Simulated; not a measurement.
Here is an unrelaxed guess for Hf4Cl.

```
CELL_PARAMETERS angstrom
-3.17914 3.17914 3.17914
3.17914 -3.17914 3.17914
3.17914 3.17914 -3.17914
ATOMIC_POSITIONS crystal
Hf 0.00000 0.65750 0.00000
Hf 0.34250 0.34250 0.34250
Hf 0.00000 0.00000 0.65750
Hf 0.65750 0.00000 0.00000
Cl 0.00000 0.00000 0.00000
```

Computed with DFT PBE, scalar-relativistic, plane waves, PAW. Settings: cutoff 420 eV, Γ-centred mesh 4×4×4 on the computed 5-atom cell, Gaussian smearing of 0.10 eV; no spin polarisation.

Formation energies are uncorrected and refer to the elements' standard structures at the same level (Cl₂ as a molecule).

Question: What does a single point on this coarse mesh give?

Answer: The pressure is 41.1 GPa (it wants to expand), the largest force is 15.63 eV/Å, and the energy is +3.22 eV/atom against the elements. The shortest distance is 1.89 Å, so close that the PAW spheres overlap strongly and these values are rough.

Question: Is it a good guess?

Answer: A poor one: relaxing gains about 2.6 eV/atom (the start's value is from the coarse mesh, so the gain is rough) in 12 ionic steps and ends at +0.59 eV/atom on the finer mesh. The symmetry goes from I-43m (No. 217) to Im-3m (No. 229). The volume per atom shrinks by 12.4 %, from 25.7 to 22.5 Å³. The shortest distance goes from 1.89 Å (Hf–Cl) to 2.63 Å (Hf–Cl). Conventional cell: a = 6.085 Å. Hf is surrounded by 2 Cl at 2.63 Å and 6 Hf at 3.04 Å; around Cl lie 8 Hf at 2.63 Å.

The last run used a 10×10×10 mesh for its 5-atom cell and Gaussian smearing of 0.10 eV. Spin–orbit coupling, which can matter for Hf, is left out. The cell is a metal run without spin; a magnetic state may lie lower. The relaxation can't lower the symmetry of the start, and the grade says only how near the guess is to its own end. Symmetry constrained the relaxation, so the result can be a saddle point. Another cell of Hf4Cl relaxed alike, in Pm-3m, lies 0.57 eV/atom lower, so this cell isn't the stable form at this level.

Wall-clock times with 5 atoms in the input, where recorded: PBE single point, 15 s; PBE cell relaxation (3 runs), 2 to 2.9 min each. They ran on one thread of AMD EPYC 7571. Launch command: `dft run input.yaml --threads 1 --pin off --max-ram 2560MiB --backend cpu --events-out ev --progress --plain --runs-dir out`. This isn't a like-for-like benchmark. The hosts were shared, and the program was a development build.
